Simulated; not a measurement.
# Y started on a Li site and Y started on a Li site, 6.63 Å apart on the ideal sites in rocksalt LiBr, 64 atoms, charge 0

Computed with an electronic-structure code, DFT, PBEsol, PAW, plane waves.

Command:

```sh
dft run in.yaml --threads 8 --pin off --max-ram 118750MiB --runs-dir r --events-out ev --progress --plain --backend cuda --devices 0, --max-vram 170GiB
```

The input less its lattice and atoms (starting moments on atoms near the defect: 2 μB in all):

```yaml
crystal:
  symmetry: { detect: false }
kpoints:
  mp_grid: { grid: [1, 1, 1], shift: [0.25, 0.25, 0.25] }
hamiltonian:
  xc: pbesol
magnetization:
  spin_polarized: true
scf:
  occupations: { method: fermi_dirac, width: 0.01 }
relax:
  f_tol: 0.03
  max_steps: 80
  escape_saddle: false
  adjacent_minimum: "off"
output:
  forces: true
  eigenvalues: true
  populations: true
```

Start:

```
Br Li Y
1.0
    10.82263    0.00000    0.00000
     0.00000   10.82263    0.00000
     0.00000    0.00000   10.82263
Br Li Y
32 30 2
Direct
  0.25037 0.99968 0.99881
  0.24829 0.00369 0.50133
  0.24861 0.49864 0.99997
  0.25336 0.49910 0.49893
  0.75008 0.00109 0.99776
  0.75534 0.99722 0.50009
  0.74802 0.49917 0.00135
  0.74996 0.50021 0.49735
  0.99892 0.24940 0.00023
  0.99851 0.24850 0.49749
  0.99910 0.75091 0.00353
  0.00154 0.75116 0.49794
  0.49990 0.24806 0.00382
  0.50103 0.24929 0.49903
  0.49801 0.75066 0.00313
  0.50027 0.75438 0.50185
  0.99884 0.00073 0.25252
  0.99979 0.99880 0.75111
  0.99658 0.49772 0.25004
  0.99711 0.49908 0.75065
  0.50073 0.99808 0.25007
  0.49674 0.00123 0.75247
  0.50233 0.49884 0.24856
  0.49982 0.50112 0.74951
  0.24814 0.24698 0.24970
  0.25065 0.25147 0.74920
  0.24926 0.75055 0.24801
  0.24662 0.75434 0.75084
  0.75077 0.24754 0.24965
  0.74906 0.24723 0.75212
  0.74790 0.75222 0.25014
  0.75218 0.74847 0.74946
  0.00248 0.00097 0.99736
  0.00022 0.00093 0.49947
  0.99769 0.50087 0.99872
  0.99667 0.49775 0.49871
  0.49858 0.00067 0.00213
  0.49781 0.00188 0.50241
  0.50395 0.49870 0.00286
  0.24972 0.24654 0.49732
  0.24833 0.74849 0.00063
  0.25169 0.74792 0.50000
  0.74776 0.24897 0.99974
  0.75249 0.25014 0.50182
  0.75015 0.74912 0.00006
  0.75061 0.74954 0.49542
  0.24855 0.99812 0.25014
  0.24791 0.99870 0.74861
  0.25016 0.49850 0.24921
  0.25224 0.50155 0.74929
  0.74859 0.99859 0.24956
  0.74988 0.99897 0.75233
  0.74762 0.49838 0.24790
  0.74850 0.50124 0.75049
  0.00339 0.25129 0.25053
  0.99965 0.24609 0.74646
  0.00282 0.75052 0.25168
  0.00119 0.75007 0.74859
  0.49743 0.25159 0.24844
  0.49832 0.24994 0.75120
  0.50158 0.74877 0.25094
  0.49877 0.74874 0.75255
  0.50356 0.49793 0.50190
  0.24968 0.24923 0.00212
```

Steps:

```tsv
step	energy less the first (eV)	largest force component (eV/Å)
start	0.000	1.378
1	-1.018	0.170
2	-1.042	0.301
3	-1.153	0.103
4	-1.205	0.086
5	-1.231	0.034
6	-1.234	0.036
7	-1.237	0.012
```

A structure on the way, about -1.15 eV from the start:

```
Br Li Y
1.0
    10.82263    0.00000    0.00000
     0.00000   10.82263    0.00000
     0.00000    0.00000   10.82263
Br Li Y
32 30 2
Cartesian
  2.7763 10.7479 0.0088
  2.6914 0.0346 5.4210
  2.5508 5.6509 0.0084
  2.4538 5.5320 5.4149
  8.1624 10.7633 10.8180
  8.1659 10.7770 5.4099
  8.0654 5.4182 0.0003
  8.1886 5.3523 5.3944
  10.7553 2.7770 0.0101
  0.0405 2.6880 5.4214
  10.7663 8.1640 10.8144
  10.7750 8.1717 5.4087
  5.6576 2.5518 10.8184
  5.5362 2.4718 5.4138
  5.4221 8.0560 10.8212
  5.3417 8.1991 5.3952
  0.0284 0.0287 2.6823
  0.0237 0.0243 8.1389
  10.8100 5.4088 2.6834
  10.7987 5.4124 8.1372
  5.4055 10.8072 2.6877
  5.4150 10.7895 8.1337
  5.3905 5.3879 2.5689
  5.3377 5.3367 8.2621
  2.7347 2.7397 2.8596
  2.7455 2.7343 7.9950
  2.6967 8.1239 2.7311
  2.7078 8.1262 8.0930
  8.1248 2.6990 2.7248
  8.1370 2.7083 8.0878
  8.0929 8.0979 2.7239
  8.0852 8.0802 8.1016
  0.0506 0.0474 10.8159
  0.0006 0.0060 5.4056
  10.7376 5.4946 10.8182
  10.7445 5.4310 5.4083
  5.4941 10.7288 0.0032
  5.4262 10.7596 5.4150
  5.3686 5.3466 0.0090
  2.7503 2.7353 5.4247
  2.6779 8.1850 0.0023
  2.6321 8.1731 5.4118
  8.1952 2.6693 10.8161
  8.1833 2.6377 5.4102
  8.1097 8.1043 0.0004
  8.0694 8.0760 5.4120
  2.7088 10.7960 2.7355
  2.7129 10.7930 8.0981
  2.6714 5.4436 2.7085
  2.6538 5.4482 8.1238
  8.1220 10.8098 2.7061
  8.1257 10.8101 8.1157
  8.1425 5.3968 2.6780
  8.1143 5.4057 8.1282
  10.8001 2.7191 2.7414
  10.8074 2.7094 8.1010
  10.8150 8.1283 2.7064
  10.8116 8.1243 8.1087
  5.4455 2.6714 2.6993
  5.4510 2.6463 8.1203
  5.4069 8.1422 2.6792
  5.4038 8.1070 8.1349
  5.3026 5.3147 5.4190
  2.8194 2.8134 0.0113
```

End:

```
Br Li Y
1.0
    10.82263    0.00000    0.00000
     0.00000   10.82263    0.00000
     0.00000    0.00000   10.82263
Br Li Y
32 30 2
Direct
  0.25496 0.99761 0.00036
  0.25057 0.00359 0.50032
  0.22578 0.52423 0.99862
  0.22541 0.52327 0.50149
  0.75652 0.99477 0.00009
  0.75468 0.99292 0.50003
  0.74580 0.49879 0.99979
  0.75200 0.49439 0.49965
  0.99775 0.25481 0.00040
  0.00366 0.25042 0.50032
  0.99489 0.75634 0.00010
  0.99312 0.75447 0.50008
  0.52441 0.22566 0.99872
  0.52337 0.22514 0.50143
  0.49890 0.74568 0.99979
  0.49462 0.75177 0.49959
  0.00233 0.00221 0.24945
  0.00260 0.00247 0.75122
  0.99671 0.50053 0.25010
  0.99556 0.50072 0.75021
  0.50065 0.99660 0.25004
  0.50080 0.99551 0.75023
  0.49736 0.49729 0.23611
  0.49594 0.49583 0.76143
  0.25215 0.25201 0.26444
  0.25349 0.25338 0.73890
  0.24898 0.75272 0.25007
  0.24859 0.75381 0.74990
  0.75291 0.24885 0.25017
  0.75384 0.24841 0.74998
  0.74720 0.74705 0.25071
  0.74686 0.74671 0.74881
  0.00141 0.00128 0.00017
  0.00193 0.00175 0.50031
  0.98614 0.50982 0.99992
  0.99114 0.50124 0.50021
  0.50997 0.98597 0.99994
  0.50144 0.99086 0.50020
  0.48080 0.48034 0.99943
  0.26911 0.26883 0.50099
  0.24824 0.75845 0.99997
  0.23963 0.76317 0.50023
  0.75863 0.24799 0.00006
  0.76326 0.23942 0.50026
  0.74763 0.74752 0.99984
  0.74812 0.74791 0.50000
  0.25109 0.99852 0.25358
  0.25117 0.99943 0.74712
  0.24634 0.50300 0.24980
  0.24441 0.50492 0.75028
  0.75148 0.99801 0.25007
  0.75147 0.99783 0.75004
  0.75102 0.49839 0.24661
  0.74995 0.49811 0.75286
  0.99864 0.25094 0.25358
  0.99951 0.25108 0.74713
  0.99810 0.75135 0.25006
  0.99798 0.75135 0.75008
  0.50312 0.24621 0.24982
  0.50501 0.24434 0.75026
  0.49849 0.75087 0.24658
  0.49828 0.74984 0.75284
  0.48396 0.48371 0.49843
  0.26600 0.26584 0.00207
```

Self-consistency was reached.

Time: 14 s of wall time on one NVIDIA GB200 with 8 processor threads, on a host shared with other runs; peak host memory 2 GiB.

**Question.** How much energy did the relaxation gain, and which atom moved most?

**Answer.** 1.24 eV in 7 steps, from a start with small random displacements; atom 4 (Br) moved 0.40 Å, the median atom 0.06 Å (drift of the whole cell removed).

The moment started at 2 μB and ended at 4.0 μB; no other spin state is shown. The one k point has no symmetry partners, which can distort the end along one axis.
